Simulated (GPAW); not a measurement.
# ZrAs (P6/mmm) in GPAW: convergence with plane-wave cutoff (eV)

Aim: find how far plane-wave cutoff (eV) must go before the results for ZrAs settle, at r2SCAN. This setting moves, with any that are tied to it; all else stays.

All numbers are computed with GPAW 26.7.0; they aren't measurements. Logs are shortened: lines on timing, memory, paths and dates and some standing lists are left out, and cuts for length are marked. The log counts tension as positive stress, the text compression.

## 1. The structure

It takes space group P6/mmm (No. 191, hexagonal). Conventional cell: a = 3.104 Å, b = 3.104 Å, c = 5.401 Å, α = 90.00°, β = 90.00°, γ = 120.00°. Zr (site symmetry 6/mmm) has 2 As at 2.70 Å and 6 Zr at 3.10 Å as nearest neighbours. As (site symmetry 6/mmm) has 2 Zr at 2.70 Å and 6 As at 3.10 Å as nearest neighbours.

The cell was built by a generator and needn't be a form met in nature.

## 2. With plane-wave cutoff (eV) 200

Input file run.py:

```python
from ase.dft.bandgap import bandgap
from ase.io import read, write
from ase.units import GPa
from gpaw import GPAW, PW

atoms = read('POSCAR')

calc = GPAW(mode=PW(200),
            xc='MGGA_X_R2SCAN+MGGA_C_R2SCAN',
            kpts={'size': (8, 8, 4), 'gamma': True},
            occupations={'name': 'fermi-dirac', 'width': 0.05},
            nbands=19,
            convergence={'density': 1e-05, 'energy': 1e-05},
            maxiter=100,
            txt='gpaw.txt')
atoms.calc = calc
energy = atoms.get_potential_energy()
forces = atoms.get_forces()
stress = atoms.get_stress()
calc.write('gs.gpw')
write('result.traj', atoms)
print(f'Energy: {energy:.6f} eV')
print('Forces (eV/A):')
print(forces.round(4))
print('Stress (GPa):', (stress / GPa).round(3))
print('Fermi level:', round(calc.get_fermi_level(), 4), 'eV')
print(f'Gap: {bandgap(calc)[0]:.4f} eV, direct: {bandgap(calc, direct=True)[0]:.4f} eV')
```

Input file POSCAR:

```
ZrAs
1.0
    3.1038001523      0.0000000000      0.0000000000
   -1.5519000762      2.6879697802      0.0000000000
    0.0000000000      0.0000000000      5.4010800000
Zr As
1 1
Direct
    0.0000000000      0.0000000000      0.0000000000
    0.0000000000      0.0000000000      0.5000000000
```

Potentials or basis: GPAW PAW data sets (gpaw-data 1.2.1), pw.

Run with:

```sh
OMP_NUM_THREADS=1 python run.py
```

gpaw.txt:

```text
__  _  _
 | _ |_)|_||  |
 |__||  | ||/\| - 26.7.0

Input parameters:
  mode=PW(ecut=200.0),
  convergence={'density': 1e-05, 'energy': 1e-05},
  kpts=MonkhorstPack(size=(8, 8, 4), gamma=True),
  maxiter=100,
  nbands=19,
  occupations=Occupations(name='fermi-dirac', width=0.05),
  xc=XC(name='MGGA_X_R2SCAN+MGGA_C_R2SCAN')

Diagonalizing LCAO Hamiltonian
Converting LCAO to pw mode

       As

       Zr

Atoms  # Å, Bohr magnetons
|   | symbol |        x |        y |        z |    initial magnetic moments |
|---|--------|----------|----------|----------|-----------------------------|
| 0 |     Zr | 0.000000 | 0.000000 | 0.000000 | ( 0.0000,  0.0000,  0.0000) |
| 1 |     As | 0.000000 | 0.000000 | 2.700540 | ( 0.0000,  0.0000,  0.0000) |

Unit cell  # Å
| periodic |         x |        y |        z |  lengths |     angles |
|----------|-----------|----------|----------|----------|------------|
|      yes |  3.103800 | 0.000000 | 0.000000 | 3.103800 |  90.000000 |
|      yes | -1.551900 | 2.687970 | 0.000000 | 3.103800 |  90.000000 |
|      yes |  0.000000 | 0.000000 | 5.401080 | 5.401080 | 120.000000 |

Number of symmetries: 24
Symmetry operations  # r_c * U_cc + t_c -> r_c
|    | kind |            matrix            |
|----|------|------------------------------|
|  0 |  σ   |  1, 1, 0,  0,-1, 0,  0, 0, 1 |
|  1 |  C2  |  1, 1, 0,  0,-1, 0,  0, 0,-1 |
|  2 |  C6  |  1, 1, 0, -1, 0, 0,  0, 0, 1 |
|  3 |  S6  |  1, 1, 0, -1, 0, 0,  0, 0,-1 |
|  4 |  E   |  1, 0, 0,  0, 1, 0,  0, 0, 1 |
|  5 |  σ   |  1, 0, 0,  0, 1, 0,  0, 0,-1 |
|  6 |  σ   |  1, 0, 0, -1,-1, 0,  0, 0, 1 |
|  7 |  C2  |  1, 0, 0, -1,-1, 0,  0, 0,-1 |
|  8 |  σ   |  0, 1, 0,  1, 0, 0,  0, 0, 1 |
|  9 |  C2  |  0, 1, 0,  1, 0, 0,  0, 0,-1 |
| 10 |  C3  |  0, 1, 0, -1,-1, 0,  0, 0, 1 |
| 11 |  S3  |  0, 1, 0, -1,-1, 0,  0, 0,-1 |
| 12 |  C6  |  0,-1, 0,  1, 1, 0,  0, 0, 1 |
| 13 |  S6  |  0,-1, 0,  1, 1, 0,  0, 0,-1 |
| 14 |  σ   |  0,-1, 0, -1, 0, 0,  0, 0, 1 |
| 15 |  C2  |  0,-1, 0, -1, 0, 0,  0, 0,-1 |
| 16 |  σ   | -1, 0, 0,  1, 1, 0,  0, 0, 1 |
| 17 |  C2  | -1, 0, 0,  1, 1, 0,  0, 0,-1 |
[... 127 lines left out ...]
  ecut: 1600.0  # eV

xc functional:
  name: MGGA_X_R2SCAN+MGGA_C_R2SCAN with 2 nearest neighbor stencil

convergence criteria:
- Maximum integral of absolute [dens]ity change: 1e-05 electrons / valence electron
- Maximum [total energy] change in last 3 cyles: 1e-05 eV / valence electron
- Maximum integral of absolute [eigenst]ate change: 4e-08 eV^2 / valence electron
maximum number of iterations: 100

SCF iterations
|iter     | |      energy | eigst |  dens |
|---------|-|-------------|-------|-------|
|iter:   1| |  -35.624169 | -0.67 |       |
|iter:   2| |  -30.934829 | -1.87 | -1.13 |
|iter:   3| |  -30.925599 | -2.92 | -1.22 |
|iter:   4| |  -30.904321 | -2.69 | -1.36 |
|iter:   5| |  -30.920883 | -3.03 | -1.72 |
|iter:   6| |  -30.923454 | -3.77 | -2.08 |
|iter:   7| |  -30.923630 | -4.78 | -2.63 |
|iter:   8| |  -30.923623 | -5.99 | -3.32 |
|iter:   9| |  -30.923625c| -7.07 | -3.99 |
|iter:  10| |  -30.923622c| -8.12c| -4.34 |
|iter:  11| |  -30.923623c| -8.42c| -5.06c|

Converged in 11 steps
Energy contributions relative to reference atoms: (reference = -159396.544835)

Energy contributions:
  Kinetic:          12.546493
  Coulomb:         -11.552583
  Zero:             -0.170496
  External:          0.000000
  Xc:              -31.730414
  Entropy:          -0.033247
  Spinorbit:         0.000000
  ----------------------------
  Free energy:     -30.940246
  Extrapolated:    -30.923623

dipole moment: (-10.801736, -18.709156, -19.666396)  # |e|*Ang

Fermi level: 8.055
Eigenvalues  # (at kpt = [0.000, 0.000, 0.000])
| band index |      eig [eV] | occ [0-2] |
|------------|---------------|-----------|
|          0 |       -42.557 |     2.000 |
|          1 |       -20.015 |     2.000 |
|          2 |       -19.385 |     2.000 |
|          3 |       -19.385 |     2.000 |
|          4 |        -5.444 |     2.000 |
|          5 |         4.157 |     2.000 |
|          6 |         4.336 |     2.000 |
|          7 |         9.313 |     0.000 |
|          8 |         9.315 |     0.000 |
|          9 |        10.281 |     0.000 |
|         10 |        11.978 |     0.000 |
|         11 |        11.978 |     0.000 |
|         12 |        12.468 |     0.000 |
|         13 |        12.468 |     0.000 |
|         14 |        16.921 |     0.000 |
|        ... |               |           |
|         18 |        21.106 |     0.000 |

No gap
No difference between direct/indirect transitions

Forces  # eV/Ang
|       x |        y |       z |
|---------|----------|---------|
| 0.00000 | -0.00000 | 0.00000 |  # Zr   0
| 0.00000 | -0.00000 | 0.00000 |  # As   1

Stress tensor  # eV/Ang^3
|        x |        y |        z |
|----------|----------|----------|
| 0.013743 | 0.000000 | 0.000000 |
| 0.000000 | 0.013743 | 0.000000 |
| 0.000000 | 0.000000 | 0.026827 |

# Writing to gs.gpw (mode='')
```

stdout:

```text
Energy: -30.923623 eV
Forces (eV/A):
[[ 0. -0.  0.]
 [ 0. -0.  0.]]
Stress (GPa): [2.202 2.202 4.298 0.    0.    0.   ]
Fermi level: 8.0549 eV
Gap: 0.0000 eV, direct: 0.0000 eV
```

Run time: 16 s. Hardware: 1 thread of Arm Neoverse V1, shared host; peak memory 0.25 GiB.

What came out:

```
Free energy            : -30.9402 eV
Pressure               : -2.9 GPa
Band gap on the k mesh : none (metal or under the smearing width)
```

## 3. With plane-wave cutoff (eV) 250

Changes to run.py since step 2:

```diff
@@ -7,3 +7,3 @@
 
-calc = GPAW(mode=PW(200),
+calc = GPAW(mode=PW(250),
             xc='MGGA_X_R2SCAN+MGGA_C_R2SCAN',
```

POSCAR is that of step 2.

Potentials or basis: GPAW PAW data sets (gpaw-data 1.2.1), pw.

Run with:

```sh
OMP_NUM_THREADS=1 python run.py
```

It took 15 s on 1 thread of Arm Neoverse V1, shared host; peak memory 0.25 GiB.

What came out:

```
Free energy            : -31.0905 eV
Pressure               : -1.1 GPa
Band gap on the k mesh : none (metal or under the smearing width)
```

## 4. With plane-wave cutoff (eV) 300

Changes to run.py since step 3:

```diff
@@ -7,3 +7,3 @@
 
-calc = GPAW(mode=PW(250),
+calc = GPAW(mode=PW(300),
             xc='MGGA_X_R2SCAN+MGGA_C_R2SCAN',
```

POSCAR is that of step 3.

Run with:

```sh
OMP_NUM_THREADS=1 python run.py
```

Wall time 23 s (1 thread of Arm Neoverse V1, shared host); peak memory 0.26 GiB.

What came out:

| Property | Result |
| --- | --- |
| Free energy | -31.1443 eV |
| Pressure | -1.0 GPa |
| Band gap on the k mesh | none (metal or under the smearing width) |

## 5. With plane-wave cutoff (eV) 350

Changes to run.py since step 4:

```diff
@@ -7,3 +7,3 @@
 
-calc = GPAW(mode=PW(300),
+calc = GPAW(mode=PW(350),
             xc='MGGA_X_R2SCAN+MGGA_C_R2SCAN',
```

POSCAR is that of step 4.

Run with:

```sh
OMP_NUM_THREADS=1 python run.py
```

Run time: 24 s. Hardware: 1 thread of Arm Neoverse V1, shared host; peak memory 0.26 GiB.

What came out:

```yaml
Free_energy: -31.1960 eV
Pressure: -1.3 GPa
Band_gap_on_the_k_mesh: none (metal or under the smearing width)
```

## 6. With plane-wave cutoff (eV) 400

Changes to run.py since step 5:

```diff
@@ -7,3 +7,3 @@
 
-calc = GPAW(mode=PW(350),
+calc = GPAW(mode=PW(400),
             xc='MGGA_X_R2SCAN+MGGA_C_R2SCAN',
```

POSCAR is that of step 5.

Potentials or basis: GPAW PAW data sets (gpaw-data 1.2.1), pw.

Run with:

```sh
OMP_NUM_THREADS=1 python run.py
```

Run time: 26 s. Hardware: 1 thread of Arm Neoverse V1, shared host; peak memory 0.26 GiB.

What came out:

```yaml
Free_energy: -31.2464 eV
Pressure: -1.2 GPa
Band_gap_on_the_k_mesh: none (metal or under the smearing width)
```

## 7. With plane-wave cutoff (eV) 500

Changes to run.py since step 6:

```diff
@@ -7,3 +7,3 @@
 
-calc = GPAW(mode=PW(400),
+calc = GPAW(mode=PW(500),
             xc='MGGA_X_R2SCAN+MGGA_C_R2SCAN',
```

POSCAR is that of step 6.

Run with:

```sh
OMP_NUM_THREADS=1 python run.py
```

Run time: 52 s. Hardware: 1 thread of Arm Neoverse V1, shared host; peak memory 0.28 GiB.

Results (log left out):

```
Free energy            : -31.2993 eV
Pressure               : -0.7 GPa
Band gap on the k mesh : none (metal or under the smearing width)
```

## 8. With plane-wave cutoff (eV) 600

Changes to run.py since step 7:

```diff
@@ -7,3 +7,3 @@
 
-calc = GPAW(mode=PW(500),
+calc = GPAW(mode=PW(600),
             xc='MGGA_X_R2SCAN+MGGA_C_R2SCAN',
```

POSCAR is that of step 7.

Run with:

```sh
OMP_NUM_THREADS=1 python run.py
```

It took 52 s on 1 thread of Arm Neoverse V1, shared host; peak memory 0.29 GiB.

It converged, with:

```
Free energy            : -31.3133 eV
Pressure               : -0.5 GPa
Band gap on the k mesh : none (metal or under the smearing width)
```

## 9. With plane-wave cutoff (eV) 800

Changes to run.py since step 8:

```diff
@@ -7,3 +7,3 @@
 
-calc = GPAW(mode=PW(600),
+calc = GPAW(mode=PW(800),
             xc='MGGA_X_R2SCAN+MGGA_C_R2SCAN',
```

POSCAR is that of step 8.

Potentials or basis: GPAW PAW data sets (gpaw-data 1.2.1), pw.

Run with:

```sh
OMP_NUM_THREADS=1 python run.py
```

Wall time 88 s (1 thread of Arm Neoverse V1, shared host); peak memory 0.31 GiB.

Results (log left out):

```
Free energy            : -31.3175 eV
Pressure               : -0.4 GPa
Band gap on the k mesh : none (metal or under the smearing width)
```

## 10. With plane-wave cutoff (eV) 1000

Changes to run.py since step 9:

```diff
@@ -7,3 +7,3 @@
 
-calc = GPAW(mode=PW(800),
+calc = GPAW(mode=PW(1000),
             xc='MGGA_X_R2SCAN+MGGA_C_R2SCAN',
```

POSCAR is that of step 9.

Run with:

```sh
OMP_NUM_THREADS=1 python run.py
```

Run time: 1.9 min. Hardware: 1 thread of Arm Neoverse V1, shared host; peak memory 0.34 GiB.

It converged, with:

| Quantity | Value |
| --- | --- |
| Free energy | -31.3180 eV |
| Pressure | -0.4 GPa |
| Band gap on the k mesh | none (metal or under the smearing width) |

## 11. The series at a glance

```tsv
plane-wave cutoff (eV)	energy less the tightest run, at zero smearing (meV/atom)	pressure (GPa)	SCF cycles	CPU time (s)	peak memory (GiB)
200	188.83	-2.90	11	16	0.25
250	113.70	-1.15	11	15	0.25
300	86.80	-1.02	11	23	0.26
350	60.98	-1.27	11	24	0.26
400	35.80	-1.19	11	26	0.26
500	9.33	-0.70	11	52	0.28
600	2.35	-0.48	11	52	0.29
800	0.23	-0.40	11	88	0.31
1000	0.00	-0.39	11	110	0.34
```

Against the tightest run, the energy stays within 1 meV/atom from 800 on; the pressure stays within 0.1 GPa from 600 on. The tightest run that finished is the yardstick and may itself not be fully converged.

Caveats: the PAW data sets were made with another functional, which shifts forces and pressure a little.
